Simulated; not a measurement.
Theory: DFT PBE, scalar-relativistic, plane waves, PAW. Settings: cutoff 420 eV, Γ-centred meshes spaced at most about 0.3 Å⁻¹, and about 0.25 Å⁻¹ or finer for metals (2π included), Gaussian smearing. Cells run with spin keep no moment; the others have no spin polarisation.

Temperature and zero-point effects are left out.

Question: Which of these relaxed structures of Ti₃WN₄ is the lowest in energy?
A.

Space group P4/mmm (No. 123). a = 3.025 Å, b = 3.025 Å, c = 8.522 Å, α = 90.00°, β = 90.00°, γ = 90.00°
```tsv
atom	site	symmetry	x	y	z
Ti	2g	4mm	0.0000	0.0000	0.7520
Ti	1c	4/mmm	0.5000	0.5000	0.0000
W	1d	4/mmm	0.5000	0.5000	0.5000
N	1a	4/mmm	0.0000	0.0000	0.0000
N	2h	4mm	0.5000	0.5000	0.2467
N	1b	4/mmm	0.0000	0.0000	0.5000
```

B.

Space group P-6m2 (No. 187). a = 5.767 Å, b = 5.767 Å, c = 2.750 Å, α = 90.00°, β = 90.00°, γ = 120.00°
```json
{"atom": "Ti", "site": "3k", "symmetry": "mm2", "x": "0.0090", "y": "0.5045", "z": "0.5000"}
{"atom": "W", "site": "1b", "symmetry": "-6m2", "x": "0.0000", "y": "0.0000", "z": "0.5000"}
{"atom": "N", "site": "3j", "symmetry": "mm2", "x": "0.8345", "y": "0.6691", "z": "0.0000"}
{"atom": "N", "site": "1c", "symmetry": "-6m2", "x": "0.3333", "y": "0.6667", "z": "0.0000"}
```

Answer: A. The other, B, lies 53 meV/atom higher. Counting N atoms around Ti and W (those within 1.25 times the shortest such distance or 1.15 times the sum of covalent radii): A has Ti 6, W 6; B has Ti 6, W 6. Both come from invented guesses. The lowest form computed isn't among them: it has Ti and W ordered on rock salt sites, space group I4/mmm (No. 139), 9.7 Å³/atom and lies 24 meV/atom below the best shown.

Spin–orbit coupling, which can matter for W, is left out. Cells relaxed within their symmetry can be saddle points. Some types were kept out of the candidates beforehand, so the set may lack a known form.
